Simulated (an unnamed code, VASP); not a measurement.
## BN: VASP beside the unnamed code

```xyz
2
Lattice="2.4450 0.0000 0.0000 -1.2225 2.1174 0.0000 0.0000 0.0000 28.0000" Properties=species:S:1:pos:R:3 pbc="T T T"
B     0.0000    1.4116   14.2855
N     1.2225    0.7058   13.7145
```

Alike in both runs: task single point; functional LDA; k mesh 12 × 12 × 1; occupations gaussian, width 0.02 eV; no spin polarisation.

|  | VASP | unnamed code |
| --- | --- | --- |
| version | VASP 6.6.1 | unnamed code |
| potentials or method | VASP PAW LDA potentials, release 64 (B, N) | scalar-relativistic, plane waves, PAW |
| plane-wave cutoff (eV) | 520 | 420 |
| valence electrons in the cell | 8 | 8 |

```tsv
	VASP	unnamed code	unnamed code less VASP
gap on the k mesh at the Fermi level (eV)	0.93	0.92	-0.005
least direct gap on the mesh (eV)	0.93	0.92	-0.005
rms of the force components (eV/Å)	4.989	5.011	+0.0215
```

Atom by atom the forces differ by 0.021 eV/Å (rms over components).

Run times:

|  | VASP | unnamed code |
| --- | --- | --- |
| wall time | not given | 2 s |
| run on | 1 core | 1 thread |
| processor | Intel Xeon Platinum 8375C (Ice Lake) | Intel Xeon 6975P-C (Granite Rapids) |
| launch command | `mpirun -np 1 vasp_std > vasp.out` | `dft run input.yaml --threads 1 --pin off --max-ram 3072MiB --backend cpu --events-out ev --progress --plain --runs-dir out` |

Each time is that of a single run on a shared host, so it is rough. A time includes anything else that the run computed. The unnamed code was a development build. These times show the scale of the cost.
